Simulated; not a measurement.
## PrMg2: balancing the decomposition

Theory: DFT PBE, scalar-relativistic, plane waves, PAW, and for the lanthanide a 4f-in-core norm-conserving potential. All cells share a 660 eV cutoff and Γ-centred k meshes spaced about 0.3 Å⁻¹ or finer (0.25 for metals, 2π included). No spin polarisation.

Formation energies are uncorrected and refer to the elements' standard structures at the same level.

Temperature and zero-point effects are left out. The k mesh leaves some 4 meV/atom of noise in the energy of each metallic cell.

A trial structure of PrMg2 (reached from: DyMg2 type (Fd-3m); relaxed: space group Fd-3m (No. 227), a = 8.708 Å) has a formation energy of -0.112 eV/atom. At its composition the lowest mixture among the elements and 4 reference phases computed alike (others may be missing) consists of these:

```csv
phase,source,ΔE_f (eV/atom)
PrMg3 (Fm-3m),Materials Project,-0.133
PrMg (Pm-3m),Materials Project,-0.121
```

Task: Write the balanced decomposition and find its energy per atom, per formula unit and per mole of formula units.

Result: Balancing Pr and Mg gives 2 PrMg2 → PrMg3 + PrMg. The left side holds 6 atoms, and the products take 4/6 (PrMg3) and 2/6 (PrMg) of them. The mixture therefore lies at 4/6 × (-0.133) + 2/6 × (-0.121) = -0.129 eV/atom. The reaction energy is -0.129 − (-0.112) = -0.017 eV/atom. Times 3 atoms that is -0.051 eV per PrMg2, and times 96.485 it is -5 kJ per mole of PrMg2. Decomposition is downhill, so the trial structure is unstable against this mixture. A margin this small is within the errors of the functional.

The lanthanide is trivalent by construction, without f bands, f moments or other valences. The reference runs of the other elements, and any phases without the lanthanide, used 420 eV, which shifts energies against them by under 10 meV/atom. The lanthanide's reference is the lowest of its hcp, dhcp and fcc cells.
